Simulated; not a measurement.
## Charge transition levels of O started in the widest void in cubic perovskite KTaO3

Supercell of 41 atoms (a = 7.971 Å, b = 7.971 Å, c = 7.971 Å, α = 90.00°, β = 90.00°, γ = 90.00°), the single k point (¼, ¼, ¼) without its symmetry partners, the program with PAW and plane waves, without spin–orbit coupling. Each charge state was relaxed with PBEsol; other functionals are single points on PBEsol atoms; where several starts ran, each row takes the lowest. The valence top and gap of the host come from its small cell on a dense mesh, with the band extrema sought between the mesh points, lined up by the mean potential. Energies hold the monopole and alignment terms (assumed dielectric constant 200) and put the Fermi level at the host's valence top.

PBEsol (host gap 2.13 eV):

| charge | energy less that of q = +1 (eV) | moment (μB) | nearest atoms to the placed atom or the middle of the vacant sites (Å) |
| --- | --- | --- | --- |
| +1* | 0.000 | 1.0 | O 1.42, Ta 2.14, Ta 2.20, K 2.48, O 2.50, O 2.54 |
| 0 | 0.113 | 0 (no spin) | O 1.44, Ta 2.15, Ta 2.16, K 2.49, O 2.49, K 2.49 |
| −1 | 2.376 | 1.0 | O 1.90, Ta 2.03, Ta 2.16, O 2.40, K 2.41, O 2.41 |
| −2 | 4.011 | 0 (no spin) | Ta 1.95, Ta 2.10, O 2.17, O 2.34, K 2.36, K 2.36 |

Question: Where do the PBEsol transition levels lie? A level (q/q′) is [E(q′) − E(q)]/(q − q′).

Answer: Among the charges computed, from the valence top: (+1/0) at 0.11 eV (with a starred state); (0/−2) at 1.95 eV. The state −1 is never the lowest among those computed.

HSE06 (host gap 3.59 eV):

```
charge  energy less that of q = 0 (eV)  moment (μB)  nearest atoms to the placed atom or the middle of the vacant sites (Å)
     0                           0.000  0 (no spin)                        O 1.44, Ta 2.15, Ta 2.16, K 2.49, O 2.49, K 2.49
    −1                           3.408          1.0                        O 1.90, Ta 2.03, Ta 2.16, O 2.40, K 2.41, O 2.41
    −2                           6.095  0 (no spin)                        Ta 1.95, Ta 2.10, O 2.17, O 2.34, K 2.36, K 2.36
```

Question: Where do the HSE06 transition levels lie? A level (q/q′) is [E(q′) − E(q)]/(q − q′).

Answer: Among the charges computed, from the valence top: (0/−2) at 3.05 eV. The state −1 is never the lowest among those computed.

Question: By HSE06 the formation energies against the elements at the valence top are 2.28 eV (q = 0), 5.68 eV (q = −1), 8.37 eV (q = −2). Which of these states is stable with the Fermi level 0.90 eV above the valence top?

Answer: E(q) + q·E_F gives 2.28 eV (q = 0), 4.78 eV (q = −1), 6.57 eV (q = −2), so q = 0 (charges beyond the list could lie lower).

* the charge sits partly or wholly in a band of the host, so this cell can't place a level with this state, and a match or miss with it says little.

A level within a few tenths of an eV of an edge may be shallow, or near the edge only because that functional's gap is too small. A cell of this size at one k point can't place a shallow carrier.

Semilocal functionals tend to spread a hole or an electron that a hybrid traps, and a hybrid on PBEsol atoms lacks the distortion that traps it.

Each state relaxed from few starts and may have missed a lower structure; the structure can change with the charge, also beyond the atoms listed.

The ideal cubic host may itself distort around the defect, which enters these energies.

By PBEsol the host's top filled band at this k point lies 0.18 eV below the valence top and its lowest empty band 0.80 eV above the conduction edge. A charge in those bands shifts the levels by as much, and the point-charge term doesn't apply to it.

Wall-clock times: PBEsol single point (6 runs), 0.3 to 7.3 s each on 7 to 8 threads, plus one NVIDIA GB300 GPU for 2 of the runs; HSE06 single point (9 runs), 3.9 s to 7.6 min each on 7 to 8 threads, plus one NVIDIA GB300 GPU for 2 of the runs; PBEsol relaxation (4 runs, 41 atoms), 46 s to 2.7 min each on 7 threads. They ran on 7 to 8 threads of Arm Neoverse V2 (where recorded), plus one NVIDIA GB300 GPU for 4 of the runs. This isn't a like-for-like benchmark. Some machines were shared, and the program was a development build.
